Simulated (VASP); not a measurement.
**CaF2 in VASP: one cell, several levels of theory**

CaF2 built on the fluorite prototype, under -3.0 % biaxial strain in the (111) plane, free along [111] is computed at one geometry. Runs: PBE, r2SCAN. The results are then set beside those of the unnamed code for the same cell.

The runs shown are made with VASP 6.6.1. PAW datasets, plane waves. (Simulation; spin polarisation is off.)

**1. The cell**

The cell comes from an earlier relaxation with r2SCAN in another program, then strained, with the atoms relaxed again.

It is trigonal, R-3m (No. 166); conventional cell a = 3.731 Å, c = 9.719 Å, 13.02 Å³ an atom. Near Ca stand 8 F at 2.31–2.41 Å; near F stand 4 Ca at 2.31–2.41 Å.

The structure in full:

```
CELL_PARAMETERS angstrom
0.11169 2.74969 2.74969
2.74969 0.11169 2.74969
2.74969 2.74969 0.11169
ATOMIC_POSITIONS crystal
Ca 0.00000 0.00000 0.00000
F 0.24754 0.24754 0.24754
F 0.75246 0.75246 0.75246
```

**2. PBE**

INCAR

```
ENCUT = 520.000000
SIGMA = 0.020000
EDIFF = 1.00e-07
GGA = PE
PREC = Accurate
IBRION = -1
ISIF = 2
ISMEAR = -1
NBANDS = 19
NELM = 120
NSW = 0
LASPH = .TRUE.
LCHARG = .FALSE.
LWAVE = .FALSE.
LREAL = .FALSE.
```

KPOINTS

```
KPOINTS created by Atomic Simulation Environment
0
Gamma
8 8 8
0 0 0
```

KPOINTS_OPT

```
special points
6
Reciprocal
0.0000000000 0.0000000000 0.0000000000 1
0.5000000000 0.0000000000 0.5000000000 1
0.6250000000 0.2500000000 0.6250000000 1
0.3750000000 0.3750000000 0.7500000000 1
0.5000000000 0.5000000000 0.5000000000 1
0.5000000000 0.2500000000 0.7500000000 1
```

POSCAR

```
Ca F
 1.0000000000000000
     0.1116851193000000    2.7496903036000000    2.7496903036000000
     2.7496903036000000    0.1116851193000000    2.7496903036000000
     2.7496903036000000    2.7496903036000000    0.1116851193000000
 Ca  F
   1   2
Cartesian
 -0.0000000000000000 -0.0000000000000000  0.0000000000000000
  1.3889618673809778  1.3889618673809778  1.3889618673809780
  4.2221038591190219  4.2221038591190219  4.2221038591190219
```

Potentials: the recommended PBE PAW datasets, 24 valence electrons in the neutral cell.

Command:

```
$ mpirun -np 1 vasp_std
```

Standard output, without the iteration lines:

```text
POSCAR found type information on POSCAR CaF
 POSCAR found :  2 types and       3 ions
 LDA part: xc-table for (Slater+PW92), standard interpolation
 POSCAR, INCAR and KPOINTS ok, starting setup
 FFT: planning ... GRIDC
 FFT: planning ... GRID_SOFT
 FFT: planning ... GRID
 WAVECAR not read
 entering main loop
 Start KPOINTS_OPT (optional k-point list driver)
k-point batch [1-6\6]
```

OSZICAR:

```text
N       E                     dE             d eps       ncg     rms          rms(c)
DAV:   1     0.214416647466E+03    0.21442E+03   -0.13661E+04  2470   0.129E+03
DAV:   2    -0.762887915159E+01   -0.22205E+03   -0.21402E+03  2870   0.351E+02
DAV:   3    -0.181929797675E+02   -0.10564E+02   -0.10514E+02  2813   0.814E+01
DAV:   4    -0.185533366729E+02   -0.36036E+00   -0.35951E+00  3821   0.119E+01
DAV:   5    -0.185560483533E+02   -0.27117E-02   -0.27109E-02  2750   0.116E+00    0.799E+00
DAV:   6    -0.172352192267E+02    0.13208E+01   -0.53121E+00  2632   0.162E+01    0.294E+00
DAV:   7    -0.172343997651E+02    0.81946E-03   -0.12497E-01  2873   0.345E+00    0.171E+00
DAV:   8    -0.172533987124E+02   -0.18999E-01   -0.40592E-02  2697   0.216E+00    0.230E-01
DAV:   9    -0.172552582320E+02   -0.18595E-02   -0.73704E-03  2909   0.676E-01    0.127E-01
DAV:  10    -0.172560642116E+02   -0.80598E-03   -0.16697E-03  2597   0.323E-01    0.239E-02
DAV:  11    -0.172560883491E+02   -0.24138E-04   -0.15052E-04  2825   0.949E-02    0.128E-02
DAV:  12    -0.172560896377E+02   -0.12885E-05   -0.15846E-05  3042   0.426E-02    0.274E-03
DAV:  13    -0.172560895055E+02    0.13215E-06   -0.14961E-06  2812   0.121E-02    0.193E-03
DAV:  14    -0.172560896683E+02   -0.16282E-06   -0.50070E-07  2617   0.512E-03    0.194E-04
DAV:  15    -0.172560897109E+02   -0.42613E-07   -0.64198E-09  1947   0.912E-04
   1 F= -.17256090E+02 E0= -.17256090E+02  d E =-.502196E-12
       N       E                     dE             ncg
DAV:   1     0.239340933149E+04   -0.47910E+04      228
DAV:   2     0.110910298512E+04   -0.12843E+04      276
DAV:   3     0.105348535207E+04   -0.55618E+02      252
DAV:   4     0.105148262975E+04   -0.20027E+01      380
DAV:   5     0.105147467022E+04   -0.79595E-02      246
DAV:   6     0.105147454999E+04   -0.12023E-03      321
DAV:   7     0.105147454910E+04   -0.89079E-06      257
DAV:   8     0.105147454908E+04   -0.18276E-07      180
```

The lines after F= are the extra pass for the points of KPOINTS_OPT, at fixed density; their E is not a total energy.

Parts of OUTCAR:

```text
k-points           NKPTS =     65   k-points in BZ     NKDIM =     65   number of bands    NBANDS=     19

   NELECT =      24.0000    total number of electrons

   dimension x,y,z NGX =    30 NGY =   30 NGZ =   30
   dimension x,y,z NGXF=    60 NGYF=   60 NGZF=   60

  energy-cutoff  :      520.00
  volume of cell :       39.05
      direct lattice vectors                 reciprocal lattice vectors
     0.111685119  2.749690304  2.749690304    -0.193309787  0.185764525  0.185764525
     2.749690304  0.111685119  2.749690304     0.185764525 -0.193309787  0.185764525
     2.749690304  2.749690304  0.111685119     0.185764525  0.185764525 -0.193309787

 k-points in reciprocal lattice and weights: KPOINTS created by Atomic Simulation Env
   0.00000000  0.00000000  0.00000000       0.002
   0.12500000  0.00000000 -0.00000000       0.012
   0.25000000  0.00000000 -0.00000000       0.012
   0.37500000 -0.00000000 -0.00000000       0.012
   0.50000000  0.00000000 -0.00000000       0.006
   0.12500000  0.12500000 -0.00000000       0.012
   0.25000000  0.12500000 -0.00000000       0.023
   0.37500000  0.12500000 -0.00000000       0.023
[... 57 more k-points ...]

 E-fermi :  -0.2676

 k-point     1 :       0.0000    0.0000    0.0000
  band No.  band energies     occupation
      1     -36.5629      2.00000
      2     -20.7770      2.00000
      3     -19.9663      2.00000
      4     -17.4965      2.00000
      5     -17.4965      2.00000
      6     -17.4801      2.00000
      7      -3.0591      2.00000
      8      -2.9376      2.00000
      9      -2.9376      2.00000
     10      -1.0247      2.00000
     11      -1.0247      2.00000
     12      -0.9510      2.00000
     13       6.7952      0.00000
     14       8.5908      0.00000
     15       8.5908      0.00000
     16      10.6338      0.00000
     17      10.9035      0.00000
     18      10.9035      0.00000
     19      15.7244      0.00000

 k-point     2 :       0.1250    0.0000   -0.0000
  band No.  band energies     occupation
      1     -36.5562      2.00000
      2     -20.8254      2.00000
      3     -20.0027      2.00000
      4     -17.5058      2.00000
      5     -17.4920      2.00000
      6     -17.4232      2.00000
      7      -2.9681      2.00000
      8      -2.8671      2.00000
      9      -2.8023      2.00000
     10      -1.2144      2.00000
     11      -1.0936      2.00000
     12      -1.0406      2.00000
     13       7.2114      0.00000
     14       8.5948      0.00000
     15       8.6580      0.00000
     16      10.5775      0.00000
     17      10.7589      0.00000
     18      10.8724      0.00000
     19      15.8561      0.00000

 k-point     3 :       0.2500    0.0000   -0.0000
  band No.  band energies     occupation
      1     -36.5398      2.00000
      2     -20.9063      2.00000
      3     -20.1349      2.00000
      4     -17.5283      2.00000
      5     -17.5181      2.00000
      6     -17.2361      2.00000
      7      -2.7458      2.00000
      8      -2.6897      2.00000
      9      -2.4697      2.00000
     10      -1.6159      2.00000
     11      -1.2599      2.00000
     12      -1.2595      2.00000
     13       8.1243      0.00000
     14       8.6132      0.00000
     15       8.8165      0.00000
     16      10.4456      0.00000
     17      10.5551      0.00000
     18      10.7960      0.00000
     19      14.7798      0.00000

 k-point     4 :       0.3750   -0.0000   -0.0000
  band No.  band energies     occupation
      1     -36.5233      2.00000
      2     -20.9348      2.00000
      3     -20.3239      2.00000
      4     -17.5506      2.00000
      5     -17.5423      2.00000
      6     -17.0389      2.00000
      7      -2.4968      2.00000
      8      -2.4756      2.00000
      9      -2.1575      2.00000
     10      -1.9464      2.00000
     11      -1.5178      2.00000
     12      -1.4317      2.00000
     13       8.6418      0.00000
     14       8.9231      0.00000
     15       8.9700      0.00000
     16      10.3487      0.00000
     17      10.4713      0.00000
     18      10.7190      0.00000
     19      13.8819      0.00000

[... the tables of k-points 5 to 65 left out ...]

  Total        1.6620823      1.6620823      1.6620823     -0.3581336     -0.3581336     -0.3581336
  in kB       68.1971883     68.1971883     68.1971883    -14.6946399    -14.6946399    -14.6946399
  external PRESSURE =      68.1971883 kB  Pullay stress =       0.0000000 kB

 POSITION                                       TOTAL-FORCE (eV/Angst)
 -----------------------------------------------------------------------------------
      0.00000      0.00000      0.00000        -0.000000     -0.000000     -0.000000
      1.38896      1.38896      1.38896        -0.014161     -0.014161     -0.014161
      4.22210      4.22210      4.22210         0.014161      0.014161      0.014161
 -----------------------------------------------------------------------------------
    total drift:                               -0.000000     -0.000000     -0.000000

  FREE ENERGIE OF THE ION-ELECTRON SYSTEM (eV)
  ---------------------------------------------------
  free  energy   TOTEN  =       -17.2560897109 eV

  energy  without entropy=      -17.2560897109  energy(sigma->0) =      -17.25608971
```

Hardware: 1 MPI rank of Intel Xeon 6975P-C, shared host.

The levels at the points of KPOINTS_OPT are read from vasprun.xml.

Levels at the named points, in eV from the top of band v (v: the last filled band by count, c: the next):

| point | v−1 | v | c | c+1 |
| --- | --- | --- | --- | --- |
| Γ | -0.28 | -0.21 | 7.54 | 9.33 |
| X | -0.32 | 0.00 | 8.24 | 9.74 |
| U | -0.41 | -0.10 | 8.48 | 9.88 |
| K | -0.41 | -0.10 | 8.48 | 9.88 |
| L | -0.88 | -0.88 | 9.54 | 9.54 |
| W | -0.30 | -0.09 | 8.59 | 9.92 |

PBE gives an indirect gap of 7.54 eV, from X to Γ; the least direct gap is 7.75 eV. The pressure is 6.82 GPa, and the largest force is 0.025 eV/Å, on atom 2 (F).

**3. Single point with r2SCAN**

INCAR

```
ENCUT = 520.000000
SIGMA = 0.010000
EDIFF = 1.00e-07
ALGO = Normal
METAGGA = R2SCAN
PREC = Accurate
IBRION = -1
ISIF = 2
ISMEAR = 0
NBANDS = 19
NELM = 120
NSW = 0
LASPH = .TRUE.
LCHARG = .FALSE.
LWAVE = .FALSE.
LREAL = .FALSE.
```

KPOINTS is that of step 2.

KPOINTS_OPT is that of step 2.

POSCAR is that of step 2.

Command:

```
$ mpirun -np 1 vasp_std
```

Standard output, without the iteration lines:

```text
POSCAR found type information on POSCAR CaF
 POSCAR found :  2 types and       3 ions
 -----------------------------------------------------------------------------
|                                                                             |
|                                                                             |
|     You enforced a specific xc type in the INCAR file but a different       |
|     I HOPE YOU KNOW WHAT YOU ARE DOING!                                     |
|                                                                             |
 -----------------------------------------------------------------------------

 LDA part: xc-table for (None), standard interpolation
 POSCAR, INCAR and KPOINTS ok, starting setup
 FFT: planning ... GRIDC
 FFT: planning ... GRID_SOFT
 FFT: planning ... GRID
 WAVECAR not read
 entering main loop
 Start KPOINTS_OPT (optional k-point list driver)
k-point batch [1-6\6]
```

OSZICAR:

```text
N       E                     dE             d eps       ncg     rms          rms(c)
DAV:   1     0.206998759986E+03    0.20700E+03   -0.13882E+04  2470   0.132E+03
DAV:   2    -0.224602787885E+02   -0.22946E+03   -0.22155E+03  2869   0.361E+02
DAV:   3    -0.333286808230E+02   -0.10868E+02   -0.10809E+02  2857   0.837E+01
DAV:   4    -0.337357384609E+02   -0.40706E+00   -0.40548E+00  3956   0.126E+01
DAV:   5    -0.337380771248E+02   -0.23387E-02   -0.23381E-02  2796   0.109E+00    0.700E+00
DAV:   6    -0.258863193228E+02    0.78518E+01   -0.26158E+00  2961   0.151E+01    0.302E+00
DAV:   7    -0.259070394479E+02   -0.20720E-01   -0.10062E+00  2875   0.721E+00    0.202E+00
DAV:   8    -0.259426728481E+02   -0.35633E-01   -0.51022E-01  2560   0.590E+00    0.137E+00
DAV:   9    -0.259058033937E+02    0.36869E-01   -0.19410E-01  2692   0.338E+00    0.114E-01
DAV:  10    -0.259059017758E+02   -0.98382E-04   -0.50649E-03  2828   0.732E-01    0.127E-01
DAV:  11    -0.259058988422E+02    0.29336E-05   -0.22702E-03  2575   0.365E-01    0.481E-02
DAV:  12    -0.259058602979E+02    0.38544E-04   -0.14735E-04  2868   0.101E-01    0.115E-02
DAV:  13    -0.259058560655E+02    0.42324E-05   -0.21901E-05  2686   0.356E-02    0.362E-03
DAV:  14    -0.259058559677E+02    0.97819E-07   -0.54593E-07  2944   0.674E-03
   1 F= -.25905856E+02 E0= -.25905856E+02  d E =-.252713E-45
       N       E                     dE             ncg
DAV:   1     0.230970069840E+04   -0.48747E+04      228
DAV:   2     0.972691016877E+03   -0.13370E+04      276
DAV:   3     0.916456115790E+03   -0.56235E+02      252
DAV:   4     0.914462077834E+03   -0.19940E+01      380
DAV:   5     0.914454051773E+03   -0.80261E-02      243
DAV:   6     0.914453918442E+03   -0.13333E-03      345
DAV:   7     0.914453917533E+03   -0.90891E-06      263
DAV:   8     0.914453917516E+03   -0.17080E-07      172
```

Parts of OUTCAR:

```text
k-points           NKPTS =     65   k-points in BZ     NKDIM =     65   number of bands    NBANDS=     19

   NELECT =      24.0000    total number of electrons

   dimension x,y,z NGX =    30 NGY =   30 NGZ =   30
   dimension x,y,z NGXF=    60 NGYF=   60 NGZF=   60

  energy-cutoff  :      520.00
  volume of cell :       39.05
      direct lattice vectors                 reciprocal lattice vectors
     0.111685119  2.749690304  2.749690304    -0.193309787  0.185764525  0.185764525
     2.749690304  0.111685119  2.749690304     0.185764525 -0.193309787  0.185764525
     2.749690304  2.749690304  0.111685119     0.185764525  0.185764525 -0.193309787

 k-points in reciprocal lattice and weights: KPOINTS created by Atomic Simulation Env
   0.00000000  0.00000000  0.00000000       0.002
   0.12500000  0.00000000 -0.00000000       0.012
   0.25000000  0.00000000 -0.00000000       0.012
   0.37500000 -0.00000000 -0.00000000       0.012
   0.50000000  0.00000000 -0.00000000       0.006
   0.12500000  0.12500000 -0.00000000       0.012
   0.25000000  0.12500000 -0.00000000       0.023
   0.37500000  0.12500000 -0.00000000       0.023
[... 57 more k-points ...]

 E-fermi :  -1.2192

 k-point     1 :       0.0000    0.0000    0.0000
  band No.  band energies     occupation
      1     -38.3584      2.00000
      2     -22.4813      2.00000
      3     -21.6899      2.00000
      4     -18.4164      2.00000
      5     -18.4164      2.00000
      6     -18.4045      2.00000
      7      -3.6256      2.00000
      8      -3.5032      2.00000
      9      -3.5032      2.00000
     10      -1.6027      2.00000
     11      -1.6027      2.00000
     12      -1.5281      2.00000
     13       6.8902      0.00000
     14       8.8560      0.00000
     15       8.8560      0.00000
     16      10.9850      0.00000
     17      11.2664      0.00000
     18      11.2664      0.00000
     19      15.9848      0.00000

 k-point     2 :       0.1250    0.0000   -0.0000
  band No.  band energies     occupation
      1     -38.3516      2.00000
      2     -22.5172      2.00000
      3     -21.7260      2.00000
      4     -18.4257      2.00000
      5     -18.4153      2.00000
      6     -18.3568      2.00000
      7      -3.5349      2.00000
      8      -3.4331      2.00000
      9      -3.3696      2.00000
     10      -1.7861      2.00000
     11      -1.6700      2.00000
     12      -1.6163      2.00000
     13       7.3012      0.00000
     14       8.8525      0.00000
     15       8.9204      0.00000
     16      10.9272      0.00000
     17      11.1190      0.00000
     18      11.2345      0.00000
     19      16.1417      0.00000

 k-point     3 :       0.2500    0.0000   -0.0000
  band No.  band energies     occupation
      1     -38.3350      2.00000
      2     -22.5733      2.00000
      3     -21.8517      2.00000
      4     -18.4482      2.00000
      5     -18.4395      2.00000
      6     -18.2029      2.00000
      7      -3.3128      2.00000
      8      -3.2562      2.00000
      9      -3.0415      2.00000
     10      -2.1778      2.00000
     11      -1.8336      2.00000
     12      -1.8330      2.00000
     13       8.2092      0.00000
     14       8.8556      0.00000
     15       9.0732      0.00000
     16      10.7840      0.00000
     17      10.9062      0.00000
     18      11.1566      0.00000
     19      15.1046      0.00000

 k-point     4 :       0.3750   -0.0000   -0.0000
  band No.  band energies     occupation
      1     -38.3183      2.00000
      2     -22.5768      2.00000
      3     -22.0358      2.00000
      4     -18.4705      2.00000
      5     -18.4623      2.00000
      6     -18.0371      2.00000
      7      -3.0628      2.00000
      8      -3.0413      2.00000
      9      -2.7333      2.00000
     10      -2.5039      2.00000
     11      -2.0918      2.00000
     12      -2.0049      2.00000
     13       8.8724      0.00000
     14       9.0714      0.00000
     15       9.2221      0.00000
     16      10.6032      0.00000
     17      10.7568      0.00000
     18      11.0780      0.00000
     19      14.3238      0.00000

[... the tables of k-points 5 to 65 left out ...]

  Total        0.9153277      0.9153277      0.9153277     -0.4013357     -0.4013357     -0.4013357
  in kB       37.5569679     37.5569679     37.5569679    -16.4672747    -16.4672747    -16.4672747
  external PRESSURE =      37.5569679 kB  Pullay stress =       0.0000000 kB

 POSITION                                       TOTAL-FORCE (eV/Angst)
 -----------------------------------------------------------------------------------
      0.00000      0.00000      0.00000        -0.000000      0.000000      0.000000
      1.38896      1.38896      1.38896        -0.017772     -0.017772     -0.017772
      4.22210      4.22210      4.22210         0.017772      0.017772      0.017772
 -----------------------------------------------------------------------------------
    total drift:                               -0.000000     -0.000000     -0.000000

  FREE ENERGIE OF THE ION-ELECTRON SYSTEM (eV)
  ---------------------------------------------------
  free  energy   TOTEN  =       -25.9058559677 eV

  energy  without entropy=      -25.9058559677  energy(sigma->0) =      -25.90585597
```

Hardware: 1 MPI rank of Intel Xeon 6975P-C, shared host.

The levels at the points of KPOINTS_OPT are read from vasprun.xml.

Levels at the named points, in eV from the top of band v (v: the last filled band by count, c: the next):

| point | v−1 | v | c | c+1 |
| --- | --- | --- | --- | --- |
| Γ | -0.29 | -0.21 | 8.21 | 10.17 |
| X | -0.31 | 0.00 | 8.88 | 10.66 |
| U | -0.41 | -0.09 | 9.13 | 10.80 |
| K | -0.41 | -0.09 | 9.13 | 10.80 |
| L | -0.88 | -0.88 | 10.36 | 10.36 |
| W | -0.29 | -0.10 | 9.23 | 10.76 |

The r2SCAN gap is 8.21 eV and indirect ((0.50, 0.50, 0.00) to Γ), with 8.42 eV as the least direct one. Pressure: 3.76 GPa, and the largest force is 0.031 eV/Å, on atom 2 (F).

**4. Results**

| level | gap (eV) | pressure (GPa) | unnamed code: gap (eV) | unnamed code: pressure (GPa) |
| --- | --- | --- | --- | --- |
| PBE | 7.54 | 6.82 | 7.56 | 6.44 |
| r2SCAN | 8.21 | 3.76 | 8.22 | 3.05 |

**Reading.** The gap spans 7.54 eV (PBE) to 8.21 eV (r2SCAN). At this one volume the pressure spans 3.8 GPa (r2SCAN) to 6.8 GPa (PBE): PBE wants the largest cell and r2SCAN the smallest. The two programs agree on the gap within 0.04 eV, far less than the spread between functionals. Each program uses its own PAW datasets and cutoff.

Wall times with 3 atoms in the input: PBE single point, 25 s; r2SCAN single point, 99 s. They ran on one MPI rank of Intel Xeon 6975P-C. This isn't a like-for-like benchmark. The machines were shared with other jobs.
